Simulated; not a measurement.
Theory: DFT PBE, scalar-relativistic, plane waves, PAW. Several structures of HfMoO4 from a search were relaxed, and the powder pattern of one of them was computed from 10° to 70° in 2θ (λ = 1.5406 Å).

Cu Kα1 powder pattern (kinematic, no thermal factors).
2θ (°) (relative intensity): 18.55 (18), 26.32 (60), 26.38 (58), 27.65 (4), 33.50 (100), 37.60 (30), 38.59 (11), 42.20 (6), 47.31 (5), 51.20 (41), 51.27 (40), 54.17 (9), 54.30 (10), 57.10 (9), 57.82 (1), 60.58 (2), 61.23 (9), 61.32 (10), 62.01 (2), 63.93 (10), 63.96 (10), 65.27 (24), 68.46 (2)

Question: Which structure gives it?
A.

```
Hf Mo O
1.0
     3.55981    0.00000    0.00000
     0.00000    3.55981    0.00000
     0.00000    0.00000    5.02092
Hf Mo O
1 1 4
Direct
  0.00000 0.00000 0.00000
  0.50000 0.50000 0.50000
  0.50000 0.00000 0.74553
  0.00000 0.50000 0.25447
  0.50000 0.00000 0.25447
  0.00000 0.50000 0.74553
```

B.

```
Hf Mo O
1.0
     3.21300    0.00000    0.00000
    -1.60650    2.78254    0.00000
     0.00000    0.00000   10.87538
Hf Mo O
1 1 4
Direct
  0.00000 0.00000 0.00000
  0.00000 0.00000 0.50000
  0.33333 0.66667 0.90914
  0.66667 0.33333 0.09086
  0.33333 0.66667 0.41667
  0.66667 0.33333 0.58333
```

C.

```
Hf Mo O
1.0
     3.37621   -3.38371    0.00000
     3.37621    3.38371    0.00000
     0.00000    0.00000    3.22345
Hf Mo O
1 1 4
Direct
  0.50000 0.50000 0.50000
  0.00000 0.00000 0.00000
  0.81262 0.18738 0.50000
  0.30155 0.30155 0.00000
  0.69845 0.69845 0.00000
  0.18738 0.81262 0.50000
```

Answer: C. Its strongest line, at 2θ = 33.50°, has d = λ/(2 sin θ) = 2.673 Å and is the (1 1 1) reflection of the conventional Cmmm cell with a = 6.752 Å, b = 6.767 Å, c = 3.223 Å. The others have their strongest lines at 16.3° (P-3m1); 30.8° (P4/mmm). In energy it is the lowest of those shown.

These are computed cells and needn't be stable.

Time and hardware: 3 of the runs behind this (PBE cell relaxation; inputs of 6 atoms) needed 41 s to 1.9 min of wall time each, on one thread of Intel Xeon 6975P-C (Granite Rapids). Launch command: `dft run input.yaml --threads 1 --pin off --max-ram 2560MiB --backend cpu --events-out ev --progress --plain --runs-dir out`. The hosts were shared with other jobs. The program was a development build.
